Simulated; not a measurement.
# Is this LaTiO₃ result the lowest state?

The cell (20 atoms) is LaTiO₃ as a test cell of our own (not relaxed).

Method: DFT, PBE, PAW (an earlier, harder data set), plane waves, scalar-relativistic.

```yaml
crystal:
  lattice:
    - [5.6336, 0.0, 0.0]
    - [0.0, 5.6156, 0.0]
    - [0.0, 0.0, 7.9145]
  atoms:
    - { symbol: La, position: [0.01568916, 0.96738986, 0.76908324] }
    - { symbol: La, position: [0.50317651, 0.47602761, 0.26285388] }
    - { symbol: La, position: [0.52067589, 0.57497983, 0.77084463] }
    - { symbol: La, position: [1.00387438, 0.06876321, 0.26312517] }
    - { symbol: O, position: [0.09855305, 0.51411917, 0.26562016] }
    - { symbol: O, position: [0.22678793, 0.22451028, 0.55707982] }
    - { symbol: O, position: [0.22315761, 0.23310835, 0.97725036] }
    - { symbol: O, position: [0.3044226, 0.72614348, 0.56240941] }
    - { symbol: O, position: [0.30716612, 0.73223303, 0.97496968] }
    - { symbol: O, position: [0.43521676, 1.01568502, 0.76946417] }
    - { symbol: O, position: [0.59677621, 0.02732113, 0.26564604] }
    - { symbol: O, position: [0.72611171, 0.3151867, 0.05593298] }
    - { symbol: O, position: [0.71686322, 0.31536529, 0.47623048] }
    - { symbol: O, position: [0.80683223, 0.81893287, 0.06317396] }
    - { symbol: O, position: [0.79508957, 0.81334966, 0.47581322] }
    - { symbol: O, position: [0.92295723, 0.5337331, 0.7648109] }
    - { symbol: Ti, position: [1.00725769, 0.52134239, 0.02112786], spin: 1.0 }
    - { symbol: Ti, position: [0.01180291, 0.51405047, 0.51460401], spin: -1.0 }
    - { symbol: Ti, position: [0.51378082, 1.01388633, 0.02212333], spin: 1.0 }
    - { symbol: Ti, position: [0.5178567, 1.01589606, 0.52013048], spin: -1.0 }
hamiltonian:
  xc: pbe
  pseudopotentials: { kind: paw }
kpoints:
  mp_grid: { grid: [1, 1, 1], shift: [0, 0, 0] }
magnetization:
  spin_polarized: true
scf:
  occupations: { method: fermi_dirac }
```

Settings in force: cutoff 930 eV, smearing width 0.1 eV; default search for lower states.

The run converged after 43 iterations in all: ferrimagnetic, site moments Ti17 0.17, Ti18 -0.49, Ti19 0.40, Ti20 -0.49 μB, total -0.67 μB per cell.

One k-point is far from converged for this cell: the case tests the SCF and predicts nothing for the material.

A semilocal functional without U tends to delocalise d and f electrons, and can give a metal where the real compound is an insulator.

Site moments are taken inside atomic spheres and don't add up to the total.

Question: The run converged. Is this the lowest state of the cell, and if not, what lies lower and how is it reached?

Answer: No. A state 6.0 meV/atom (0.119 eV per cell) lower exists in this cell: ferromagnetic, site moments Ti17 -0.56, Ti18 -0.58, Ti19 -0.59, Ti20 -0.56 μB, total -3.86 μB per cell. It was reached from: standard search for lower states [Ti17 1.00, Ti18 -1.00, Ti19 1.00, Ti20 -1.00 μB]. Only collinear orders within this cell were tried; the true ground state may need a larger cell. Sign patterns typed on Ti17 Ti18 Ti19 Ti20: +-+-; other orders that fit weren't typed. No run without spin polarisation was made.

Cost: of two timed runs behind this (PBE single point; inputs of 20 atoms), the shorter took 21 s of wall time and the longer 2.1 min, on 4 threads (processor not recorded). The program was a development build.
